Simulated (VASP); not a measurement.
# CNH₅, saddle point by the improved dimer method: which settings are enough?

CNH₅, molecule in box, 7 atoms in the cell. PBE, improved dimer method; PAW potentials C, N, H (PBE set). VASP 6.6.1.

Wanted: barrier within 0.005 eV; imaginary frequency within 25 cm⁻¹.

Path: methyl rotation in H3CNH2.

The series start from Force threshold EDIFFG (eV/Å): -0.02; Electronic threshold EDIFF (eV): 1e-7; Difference formula and dimer length: forward, 0.01 A; Step settings: default; Least rotation MINROT (rad): default. Each series keeps the choices made before it, and each single choice may use up half of a tolerance. Times cover all steps of a run.

## Force threshold EDIFFG (eV/Å)

| Force threshold EDIFFG (eV/Å) | Barrier (eV) | Imaginary frequency (cm⁻¹) |
|---|---|---|
| -0.1 | 0.0807 | 284 |
| -0.05 | 0.0803 | 305 |
| -0.02 | 0.0802 | 297 |
| -0.01 | 0.0802 | 297 |
| -0.005 (reference) | 0.0802 | 297 |

Chosen: -0.05, the loosest value from which every tighter one stays within half of the tolerance.

## Electronic threshold EDIFF (eV)

| Electronic threshold EDIFF (eV) | Barrier (eV) | Imaginary frequency (cm⁻¹) |
|---|---|---|
| 0.0001 | no result | no result |
| 1e-5 | 0.0808 | 285 |
| 1e-6 | 0.0803 | 305 |
| 1e-7 | 0.0803 | 305 |
| 1e-8 (reference) | 0.0803 | 306 |

Chosen: 1e-6.

## Difference formula and dimer length

| Difference formula and dimer length | Barrier (eV) | Imaginary frequency (cm⁻¹) |
|---|---|---|
| forward, 0.01 A | 0.0803 | 305 |
| central, 0.01 A | 0.0803 | 305 |
| forward, 0.003 A | 0.0803 | 305 |
| forward, 0.03 A | 0.0803 | 305 |
| central, 0.03 A | 0.0803 | 304 |

Chosen: forward, 0.003 A; it ran faster than the first row here, though the host's load varied.

## Step settings

| Step settings | Barrier (eV) | Imaginary frequency (cm⁻¹) |
|---|---|---|
| default | 0.0803 | 305 |
| STEP_MAX 0.2 | 0.0803 | 305 |
| STEP_MAX 0.3, STEP_SIZE 0.03 | 0.0802 | 301 |
| STEP_MAX 0.05 | 0.0803 | 305 |

Chosen: default.

## Least rotation MINROT (rad)

| Least rotation MINROT (rad) | Barrier (eV) | Imaginary frequency (cm⁻¹) |
|---|---|---|
| default | 0.0803 | 305 |
| 0.05 | 0.0803 | 305 |
| 0.001 | 0.0803 | 305 |

Chosen: default.

## All choices together

| Input | Barrier (eV) | Imaginary frequency (cm⁻¹) | Time (s) |
|---|---|---|---|
| the axis left out of POSCAR (naive) | crashed | crashed | 127 |
| chosen settings | 0.0803 | 305 | 238 |
| reference settings throughout | 0.0802 | 298 | 488 |

The tolerance is met.

## The input

INCAR.step1:
```
ALGO = Normal
EDIFF = 1E-7
EDIFFG = -0.005
ENCUT = 400
IBRION = 2
ISIF = 2
ISMEAR = 0
ISYM = 0
LASPH = T
LCHARG = F
LREAL = F
LWAVE = F
NELM = 100
NSW = 100
POTIM = 0.5
PREC = Normal
SIGMA = 0.01
```

INCAR.step2:
```
ALGO = Normal
EDIFF = 1E-7
ENCUT = 400
IBRION = 5
ISMEAR = 0
ISYM = 0
LASPH = T
LCHARG = F
LREAL = F
LWAVE = F
NELM = 100
NFREE = 2
NSW = 1
POTIM = 0.015
PREC = Normal
SIGMA = 0.01
```

INCAR.step3:
```
ALGO = Normal
DIMER_DIST = 0.003
EDIFF = 1E-6
EDIFFG = -0.05
ENCUT = 400
IBRION = 44
ISMEAR = 0
ISYM = 0
LASPH = T
LCHARG = F
LREAL = F
LWAVE = F
NELM = 100
NSW = 300
PREC = Normal
SIGMA = 0.01
```

KPOINTS:
```
k-points
0
Gamma
  1 1 1
```

POSCAR.step1:
```
H5CN
1.0
    9.0000000000      0.0000000000      0.0000000000
    0.0000000000      9.5000000000      0.0000000000
    0.0000000000      0.0000000000      9.0000000000
C N H
1 1 5
Direct
    0.4985939206      0.5701097368      0.5009582679
    0.4985939206      0.4160004737      0.5009582679
    0.3882082540      0.6197697368      0.5009582679
    0.4419364762      0.3802302632      0.5912216012
    0.4419364762      0.3802302632      0.4106949346
    0.5587080317      0.6071944737      0.5988104901
    0.5587080317      0.6071944737      0.4031060457
```

POSCAR.step2:
```
H5CN
1.0
    9.0000000000      0.0000000000      0.0000000000
    0.0000000000      9.5000000000      0.0000000000
    0.0000000000      0.0000000000      9.0000000000
C N H
1 1 5
Direct
    0.4992969603      0.5701097368      0.5021759683
    0.4992969603      0.4160004737      0.5021759683
    0.4441041270      0.6197697368      0.5977727599
    0.4426395159      0.3802302632      0.5924393017
    0.4426395159      0.3802302632      0.4119126350
    0.6140965261      0.6071944737      0.4990417321
    0.4446115056      0.6071944737      0.4011895099
```

POSCAR.step3:
```
H5CN
1.0
    9.0000000000      0.0000000000      0.0000000000
    0.0000000000      9.5000000000      0.0000000000
    0.0000000000      0.0000000000      9.0000000000
C N H
1 1 5
Direct
    0.4992969603      0.5701097368      0.5021759683
    0.4992969603      0.4160004737      0.5021759683
    0.4441041270      0.6197697368      0.5977727599
    0.4426395159      0.3802302632      0.5924393017
    0.4426395159      0.3802302632      0.4119126350
    0.6140965261      0.6071944737      0.4990417321
    0.4446115056      0.6071944737      0.4011895099

    0.0116931442     -0.0007686242      0.0129081232
   -0.0154756536      0.0014861376     -0.0429580357
   -0.3149638897      0.0599248266     -0.1994320640
    0.4466119505     -0.0387701113      0.2298131665
   -0.4717058966      0.0386117707      0.2284439259
    0.0268062581     -0.0174367553      0.3791212834
    0.3738574722     -0.0470281846     -0.1958125594
```

POSCAR.step4:
```
H5CN
1.0
    9.0000000000      0.0000000000      0.0000000000
    0.0000000000      9.5000000000      0.0000000000
    0.0000000000      0.0000000000      9.0000000000
C N H
1 1 5
Direct
    0.5001377430      0.5704886998      0.4999186553
    0.4971791343      0.4155518683      0.5029333241
    0.4443363520      0.6169166456      0.5971846232
    0.4421764319      0.3788857371      0.5940737424
    0.4428154246      0.3763000632      0.4126241450
    0.6153790783      0.6096821340      0.4992032662
    0.4446456348      0.6129052893      0.4006590745
```

Commands (each step's output is kept before the next begins):
```
cat potpaw_PBE.64/C/POTCAR potpaw_PBE.64/N/POTCAR potpaw_PBE.64/H/POTCAR > POTCAR
cp INCAR.step1 INCAR
cp POSCAR.step1 POSCAR
mpirun -np 4 vasp_gam > vasp.out
cp INCAR.step2 INCAR
cp POSCAR.step2 POSCAR
mpirun -np 4 vasp_gam > vasp.out
# the block under the positions in POSCAR is the starting axis: the most unstable mode of the Hessian, divided by the root of the mass
cp INCAR.step3 INCAR
cp POSCAR.step3 POSCAR
mpirun -np 4 vasp_gam > vasp.out
# POSCAR: the saddle point
cp INCAR.step2 INCAR
cp POSCAR.step4 POSCAR
mpirun -np 4 vasp_gam > vasp.out
```

The chosen input took VASP 6.6.1 238 s on 4 cores (Intel Xeon 6975P-C (Granite Rapids)), a shared host.
